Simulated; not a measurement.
How well defined is a computed U? GdRh by linear response

```cif
data_structure
_symmetry_space_group_name_H-M 'Pm-3m'
_symmetry_Int_Tables_number 221
_cell_length_a 3.4350
_cell_length_b 3.4350
_cell_length_c 3.4350
_cell_angle_alpha 90.000
_cell_angle_beta 90.000
_cell_angle_gamma 90.000
_cell_volume 40.53
loop_
_atom_site_label
_atom_site_type_symbol
_atom_site_symmetry_multiplicity
_atom_site_Wyckoff_symbol
_atom_site_fract_x
_atom_site_fract_y
_atom_site_fract_z
_atom_site_occupancy
Gd1 Gd 1 a 0.00000 0.00000 0.00000 1
Rh1 Rh 1 b 0.50000 0.50000 0.50000 1
```

Plane waves and PAW, scalar-relativistic (no spin–orbit coupling), 8×8×8 or 9×9×9 k-mesh, space group Pm-3m; spin: collinear, parallel start. U acts on the Gd 4f shell and is computed by perturbation theory on the q mesh given, once.

**Question.** Which U does each protocol give?

**Answer.** 
```json
{"k-mesh": "8×8×8", "functional": "PBE", "mode": "one shot", "start": "U = 0", "q mesh": "2×2×2", "projectors": "all electron orthogonalised atomic", "cutoff (eV)": "420", "U (eV)": "Gd 4f: 5.03", "occupation in the last response cycle": "7.12", "gap with U": "zero (metallic on this mesh)", "largest moment with U (μB)": "7.09"}
{"k-mesh": "9×9×9", "functional": "PBE", "mode": "one shot", "start": "U = 0", "q mesh": "3×3×3", "projectors": "all electron orthogonalised atomic", "cutoff (eV)": "420", "U (eV)": "Gd 4f: 5.17", "occupation in the last response cycle": "7.11", "gap with U": "zero (metallic on this mesh)", "largest moment with U (μB)": "7.06"}
{"k-mesh": "8×8×8", "functional": "PBE", "mode": "one shot", "start": "U = 0", "q mesh": "2×2×2", "projectors": "orthogonalised atomic", "cutoff (eV)": "420", "U (eV)": "Gd 4f: 4.05", "occupation in the last response cycle": "7.14", "gap with U": "zero (metallic on this mesh)", "largest moment with U (μB)": "7.08"}
```

U is the difference of the inverse responses of the shell's occupation to a shift of its level, χ0⁻¹ − χ⁻¹. For the run that gives 4.05 eV: 1/(-0.1333) − 1/(-0.08656) = -7.50 + 11.55 = 4.05 eV. χ0 is the response at fixed potentials; the self-consistent χ is smaller in size, because the electrons' repulsion opposes the change. With all else alike, changing the projectors from all electron orthogonalised atomic to orthogonalised atomic moves U by -0.98 eV. The values for Gd 4f spread over 1.1 eV, so a U holds for its own projectors and protocol alone. Of 5 runs of this kind 2 are left out: 2 are in doubt (a U out of range, a response too weak to invert, a state that may not be the lowest or a known fault).

Caveats: filled bands differ between k-points; near a full or half-full shell U depends strongly on the state from which it is measured; only parallel moments were run, and the real order may differ; the cell was built on a prototype listed for this compound, which may not be its ambient form; the q mesh was changed only together with the k-mesh, which moved U by 0.14 eV.

Cost: 3 timed runs behind this (inputs of 2 atoms) took 27 to 56 s of wall time each, on 4 threads of Arm Neoverse V2. Launch command: `dft run input.yaml --threads 4 --pin off --max-ram 6144MiB --backend cpu --events-out ev --progress --plain --runs-dir out`. The hosts were shared, and the program was a development build.
